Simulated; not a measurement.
Structure search: one GaAs₂ candidate

Level of theory: DFT PBE, scalar-relativistic, plane waves, PAW. Cutoff 420 eV, Gaussian smearing, Γ-centred meshes. Cell and atoms relax first on a coarse mesh, the cell is then made exact in the group found at 0.06 to 0.08 Å, and last on a converged mesh; the steps can't lower the symmetry of their start. No spin polarisation.

This trial cell of GaAs₂ was written down by chemical analogy (P-3m1, No. 164). Its size is a guess.

```cif
data_structure
_symmetry_space_group_name_H-M 'P-3m1'
_symmetry_Int_Tables_number 164
_cell_length_a 4.0000
_cell_length_b 4.0000
_cell_length_c 8.9000
_cell_angle_alpha 90.000
_cell_angle_beta 90.000
_cell_angle_gamma 120.000
_cell_volume 123.32
loop_
_atom_site_label
_atom_site_type_symbol
_atom_site_symmetry_multiplicity
_atom_site_Wyckoff_symbol
_atom_site_fract_x
_atom_site_fract_y
_atom_site_fract_z
_atom_site_occupancy
Ga1 Ga 2 d 0.33333 0.66667 0.13000 1
As1 As 2 d 0.66667 0.33333 0.57000 1
As2 As 2 d 0.66667 0.33333 0.17000 1
```

The zero of energy is the elements' standard structures at the same level; no fitted shifts are applied.

Task: What does it relax into?

Result: The symmetry stays P-3m1 (No. 164). The volume per atom grows by 24.0 %, from 20.6 to 25.5 Å³. The shortest distance goes from 2.34 Å (Ga–As) to 2.45 Å (Ga–As). The ratio c/a of the conventional cell changes by a factor of 1.31. Conventional cell: a = 3.931 Å, c = 11.425 Å. Ga is surrounded by 3 As at 2.45 Å, 1 As at 2.82 Å and 3 Ga at 2.96 Å; around As on its first site lie 3 As at 2.62 Å; As on its second site is surrounded by 3 Ga at 2.45 Å and 1 Ga at 2.82 Å.

```yaml
crystal:
  lattice:
    - [3.93076, 0.00000, 0.00000]
    - [-1.96538, 3.40414, 0.00000]
    - [0.00000, 0.00000, 11.42514]
  atoms:
    - { symbol: Ga, position: [0.33333, 0.66667, 0.08306] }
    - { symbol: Ga, position: [0.66667, 0.33333, 0.91694] }
    - { symbol: As, position: [0.66667, 0.33333, 0.55693] }
    - { symbol: As, position: [0.33333, 0.66667, 0.44307] }
    - { symbol: As, position: [0.66667, 0.33333, 0.16375] }
    - { symbol: As, position: [0.33333, 0.66667, 0.83625] }
```

Task: How does it come out in energy, and is it a metal?

Result: The formation energy is −0.04 eV/atom and the gap on the 12×12×4 mesh of the 6-atom cell is 0 eV (a metal).

Whether it is stable depends on the other phases of the system, which aren't compared here.

The last run used Gaussian smearing of 0.10 eV. For metals, differences of a few meV/atom aren't resolved. Weakly bound directions are ill-defined at this level, which has no dispersion term. The reference form of As is held partly by dispersion forces, which this level lacks. A later test with randomly moved atoms came back to the same energy, though modes that don't fit the test's cell weren't probed.

Time and hardware: of two of the runs behind this (PBE cell relaxation; inputs of 6 atoms), the shorter needed 66 s of wall time and the longer 3.2 min, on one thread of Intel Xeon Platinum 8488C (Sapphire Rapids). Launch command: `dft run input.yaml --threads 1 --pin off --max-ram 2560MiB --backend cpu --events-out ev --progress --plain --runs-dir out`. The hosts were shared, and the program was a development build.
